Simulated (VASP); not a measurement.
Write the native input for VASP 6.6.1 that does the following.

```yaml
Task: relaxation of the atoms
Functional: PBE
Dispersion: D3(BJ)
Potentials_or_basis: VASP PAW PBE potentials, release 64 (C, H)
Cutoff: 400 eV
k_mesh: 1 × 1 × 1
Occupations: gaussian, width 0.01 eV
Spin: no spin polarisation
Atoms_held_fixed_from_0: "[0]"
Further_INCAR_settings: ALGO = Fast; EDIFF = 1e-07; ISYM = 0; IBRION = 2; EDIFFG = -0.03; NSW = 120
```

The structure of C6H6 lies in POSCAR:

```
HC
1.0
   15.1466940185      0.0000000000      0.0000000000
    0.0000000000     15.6466940185      0.0000000000
    0.0000000000      0.0000000000     16.1466940185
C H
6 6
Selective dynamics
Direct
    0.5018848714      0.4736544040      0.5808117776  F F F
    0.4661182648      0.4233232079      0.5187716347  T T T
    0.4642784256      0.4528495678      0.4379563391  T T T
    0.4981855723      0.5327063255      0.4191722944  T T T
    0.5338511582      0.5830852818      0.4812314088  T T T
    0.5356833208      0.5535590872      0.5620501746  T T T
    0.5034108721      0.4505792595      0.6438682975  T T T
    0.4396511191      0.3610018148      0.5334245690  T T T
    0.4363690001      0.4135656063      0.3895461814  T T T
    0.4968196459      0.5557099304      0.3560883957  T T T
    0.5602448046      0.6454384003      0.4665991000  T T T
    0.5635029450      0.5928738730      0.6104798273  T T T
```

The input as run:

INCAR

```
ALGO = Fast ; EDIFF = 1E-7
EDIFFG = -0.03 ; ENCUT = 400
GGA = PE ; IBRION = 2
ISIF = 2 ; ISMEAR = 0
ISYM = 0 ; IVDW = 12
LASPH = T ; LCHARG = F
LREAL = F ; LWAVE = F
NELM = 60 ; NSW = 120
PREC = Accurate ; SIGMA = 0.01
```

KPOINTS

```
k-points
0
Gamma
  1 1 1
```

Potentials or basis: VASP PAW PBE potentials, release 64 (C, H).

Launch:

```console
$ cat potpaw_PBE.64/C/POTCAR potpaw_PBE.64/H/POTCAR > POTCAR
$ mpirun -np 1 vasp_gam > vasp.out
```

It gave:

```json
{
 "Energy gained by relaxing": "3.0 meV/atom",
 "Ionic steps": "16",
 "Gap between the frontier levels": "5.10 eV",
 "Dispersion energy per atom": "-0.025 eV"
}
```

Wall time 21 min on 1 thread of Intel(R) Xeon(R) 6975P-C (Granite Rapids), with other jobs on the host, peak memory 1.8 GiB.
